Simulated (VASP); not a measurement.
# AgCl: convergence, dipole of a molecule

AgCl, molecule in box, 2 atoms in the cell. B3LYP; PAW potentials Cl, Ag (PBE set). VASP 6.6.1.

Wanted: dipole moment within 0.02 D; HOMO under the vacuum level within 0.05 eV; forces within 0.02 eV/Å.

Starting geometry: molecule relaxed first with PBE.

POSCAR:
```
AgCl
1.0
   11.9500000000      0.0000000000      0.0000000000
    0.0000000000     11.9500000000      0.0000000000
    0.0000000000      0.0000000000     11.9500000000
Cl Ag
1 1
Direct
    0.5814100427      0.4709246862      0.5409205021
    0.4185899573      0.5290753138      0.4590794979
```

The series start from vacuum between images (Å): 10; correction: IDIPOL 4 with LDIPOL; Cutoff ENCUT (eV): 340; program: vasp_gam; NCORE: 1. Each series keeps the choices made before it, and each single choice may use up half of a tolerance.

## Vacuum between images (Å)

| Vacuum between images (Å) | Dipole moment (D) | HOMO under the vacuum level (eV) | Forces, largest deviation (eV/Å) | SCF iterations | Time (s) |
|---|---|---|---|---|---|
| 6 | 5.379 | 7.398 | 0.016 | 20 | 55 |
| 8 | 5.403 | 7.408 | 0.010 | 20 | 69 |
| 10 | 5.414 | 7.405 | 0.007 | 20 | 111 |
| 15 (reference) | 5.417 | 7.404 | 0.000 | 20 | 324 |

Chosen: 10, the loosest value from which every tighter one stays within half of the tolerance.

## Correction

| Correction | Dipole moment (D) | HOMO under the vacuum level (eV) | Forces, largest deviation (eV/Å) | SCF iterations |
|---|---|---|---|---|
| IDIPOL 4 with LDIPOL | 5.414 | 7.405 | 0.000 | 20 |
| IDIPOL 4 alone | 5.534 | 7.415 | 0.024 | 19 |
| IDIPOL 4, no DIPOL | 5.415 | 7.437 | 0.005 | 23 |

Chosen: IDIPOL 4 with LDIPOL.

## Cutoff ENCUT (eV)

| Cutoff ENCUT (eV) | Dipole moment (D) | HOMO under the vacuum level (eV) | Forces, largest deviation (eV/Å) | SCF iterations |
|---|---|---|---|---|
| 260 | 5.411 | 7.405 | 0.028 | 21 |
| 300 | 5.411 | 7.406 | 0.007 | 22 |
| 340 | 5.414 | 7.405 | 0.003 | 20 |
| 470 (reference) | 5.419 | 7.404 | 0.000 | 21 |

Chosen: 300.

## Program

| Program | Dipole moment (D) | HOMO under the vacuum level (eV) | Forces, largest deviation (eV/Å) | SCF iterations | Time (s) |
|---|---|---|---|---|---|
| vasp_gam | 5.411 | 7.406 | 0.000 | 22 | 84 |
| vasp_std | 5.412 | 7.405 | 0.005 | 20 | 100 |

Chosen: vasp_gam.

## NCORE

| NCORE | Dipole moment (D) | HOMO under the vacuum level (eV) | Forces, largest deviation (eV/Å) | SCF iterations | Time (s) |
|---|---|---|---|---|---|
| 1 | 5.411 | 7.406 | 0.000 | 22 | 84 |
| 2 | 5.411 | 7.406 | 0.003 | 21 | 85 |
| 4 | 5.411 | 7.406 | 0.001 | 21 | 92 |

Chosen: 1.

## All choices together

| Input | Dipole moment (D) | HOMO under the vacuum level (eV) | Forces, largest deviation (eV/Å) |
|---|---|---|---|
| program defaults, 6 A between images, energy correction only (naive) | 5.638 | 7.494 | 0.096 |
| chosen settings | 5.411 | 7.406 | 0.007 |
| reference settings throughout | 5.422 | 7.403 | 0.000 |

The tolerance is met.

Values of the reference run: Forces: 0.2139, -0.07584, 0.1077, -0.2139, 0.07584, -0.1077 eV/Å.

## The input

INCAR:
```
PREC = Accurate ; ENCUT = 300
EDIFF = 1E-6 ; ISMEAR = 0
SIGMA = 0.01 ; LREAL = F
LASPH = T ; ALGO = All
NELM = 120 ; LWAVE = F
LCHARG = F ; GGA = B3
LHFCALC = T ; AEXX = 0.2
AGGAX = 0.72 ; AGGAC = 0.81
ALDAC = 0.19 ; ISYM = 0
PRECFOCK = Fast ; ISEARCH = 1
HFRCUT = -1 ; IDIPOL = 4
DIPOL = 0.5 0.5 0.5 ; LDIPOL = T
LVHAR = T
```

KPOINTS:
```
Automatic mesh
0
Gamma
  1 1 1
  0 0 0
```

Commands:
```
cat potpaw_PBE.64/Cl/POTCAR potpaw_PBE.64/Ag/POTCAR > POTCAR
mpirun -np 4 vasp_gam > vasp.out
```

The chosen input took VASP 6.6.1 84 s on 4 cores (AMD EPYC 7R43 (Zen 3)), a shared host.

## An input that fails: smearing 1 eV wide

It runs to its end, but against the unchanged starting input it is off by 0.101 D in the dipole moment, 0.015 eV in the HOMO under the vacuum level, 0.048 eV/Å in the forces.

Changes against the starting input:
```
- ISMEAR = 0
- SIGMA = 0.01
+ ISMEAR = 1
+ SIGMA = 1.0
```
